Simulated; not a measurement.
Relaxed sheet of GeBrCl (a trial structure of the 1T type), cell area A = 13.474 Å²:

```
Ge Cl Br
1.0
     3.94441    0.00000    0.00000
    -1.97221    3.41596    0.00000
     0.00000    0.00000   32.00000
Ge Cl Br
1 1 1
Cartesian
  0.0000 0.0000 16.0717
  0.0000 2.2773 17.5190
  1.9722 1.1387 14.4093
```

Theory: DFT PBE+D3(BJ), scalar-relativistic, plane waves, PAW. Plane waves to 420 eV, a k mesh through Γ of 9×9×1 on the computed 3-atom cell and Gaussian smearing (0.02 eV); no spin polarisation. The sheet is isolated along c (Coulomb cut-off).

Under biaxial strain, atoms relaxed, stress positive in compression; ΔE is the free energy at this smearing, of which the stress is the derivative:

| strain (%) | σxx (N/m) | σyy (N/m) | ΔE (meV/cell) | thickness (Å) |
| --- | --- | --- | --- | --- |
| -2 | 0.675 | 0.675 | 10.92 | 3.190 |
| +2 | -0.589 | -0.589 | 10.28 | 3.036 |

Q: Which in-plane elastic constants follow from the stresses?

A: With εxx = εyy = ε the tension along x is (C11 + C12)ε. The central difference gives C11 + C12 = (0.675 − (-0.589))/0.04 = 31.6 N/m and C22 + C12 = 31.6 N/m. The layer modulus for a change of area, (C11 + C22 + 2C12)/4, is 15.8 N/m.

Q: Do the energies agree?

A: The second difference [ΔE(−ε) + ΔE(+ε)]/(A·ε²) = (10.92 + 10.28) meV/(13.474 Å² × 0.0004) × 16.02 N/m per eV/Å² = 63.0 N/m should equal C11 + C22 + 2C12 = 63.2 N/m; they differ by 0.3 %, so the two routes agree. The stress in compression and in tension differ in size because of the third-order constants.

Q: The unstrained thickness between the outer atoms is 3.110 Å. How does it respond?

A: d ln t/dε = (3.036 − 3.190)/(3.110 × 0.04) = -1.24: the sheet thins as it is stretched, as its bonds turn towards the plane.

Q: The gap on the k mesh is 2.662 eV at −2 %, 2.598 eV unstrained and 2.468 eV at +2 %. What is its slope?

A: On the stretched side -65 meV a percent, on the compressed side -32 meV a percent. The slopes differ in sign or size, which suggests that different band extrema set the gap on the two sides.

An atom lies near a switch of its D3 coefficient C6 between reference coordination numbers, so the dispersion energy changes steeply there and can make or shift the minimum.

Wall time of the runs with 3 atoms in the input, where recorded: PBE+D3(BJ) cell relaxation, 31 s; PBE+D3(BJ) relaxation (5 runs), 43 s to 1.9 min each. They ran on one thread (processor not recorded). This isn't a like-for-like benchmark. The program was a development build.
